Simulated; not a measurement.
**InP and its competing phases**

Theory: DFT PBE, scalar-relativistic, plane waves, PAW. All cells share a 420 eV cutoff and Γ-centred k meshes spaced about 0.3 Å⁻¹ or finer (0.25 for metals, 2π included). No spin polarisation.

The zero of energy is the elements' standard structures at the same level; no fitted shifts are applied. The references include black phosphorus.

These are static total energies at zero pressure. The reference form of P is held partly by dispersion forces, which this level lacks.

The competitors are the elements and 2 reference phases of this chemical system (from databases or known types: InP, InP3), relaxed at the same level; other known phases may be missing.

The candidate was reached from: a relaxed cell, shaken at random and relaxed again.

```
CELL_PARAMETERS angstrom
4.91314 -1.59757 0.00000
4.91314 1.59757 0.00000
-2.46285 0.00000 6.27692
ATOMIC_POSITIONS crystal
In 0.09302 0.09302 0.34953
In 0.90698 0.90698 0.65047
P 0.17491 0.17491 0.99817
P 0.82509 0.82509 0.00183
```

Question: Where does it stand against these competitors?

Answer: Not the lowest form: another structure of the same formula lies lower. Its formation energy is -0.005 eV/atom. The lowest competing phase at this composition is this:

```json
{"phase": "InP", "space group": "F-43m (No. 216)", "source": "Materials Project", "share of atoms": "1.0000", "ΔE_f (eV/atom)": "-0.245"}
```

The candidate lies 0.24 eV/atom above this phase. The candidate matches no cell in the subsets of the Crystallography Open Database and the Materials Project at hand. The margin is far too high for a likely synthesis. It holds P–P chains (shortest 2.17 Å).
